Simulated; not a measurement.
# TiO, a known structure type with other elements, at an estimated volume

```
Ti O
1.0
     0.00000    2.28702    2.28702
     2.28702    0.00000    2.28702
     2.28702    2.28702    0.00000
Ti O
1 1
Cartesian
  0.0000 0.0000 0.0000
  2.2870 2.2870 2.2870
```

Single point with PBE, collinear spin. Cutoff 420 eV, PAW datasets, 9×9×9 Γ-centred k mesh, fermi-dirac filling (width 0.0229 eV).

The state carries no moments; the state need not be the lowest.

**Forces.** The forces vanish by the symmetry of the sites.
**Electronic structure.** It is a metal, with about 1.5 states/eV a cell as the mean within 0.25 eV of the Fermi level, mostly Ti d (89 %).
**Charges.** Bader charges in e: Ti +1.52, O -1.52. In the mean Ti gives up most and O takes most.
**Formation energy.** -2.05 eV an atom against the elements' usual phases (free molecules for gases, crystals otherwise, with no correction for O₂ or N₂), so it is bound against them; other compounds may still compete. Relaxing would lower it.
**Stress.** The pressure is -28.2 GPa (compression positive), so with the atoms held at these fractions the cell would first shrink.

Origin: a known structure type with other elements, at an estimated volume, so it need not be a known compound. Caveats: correlation that this level lacks may open a gap in such a compound; atoms or cell far from equilibrium.

Cost: the run behind this (2 atoms in its input) took 8.4 s of wall time on one thread (processor not recorded). The program was a development build.
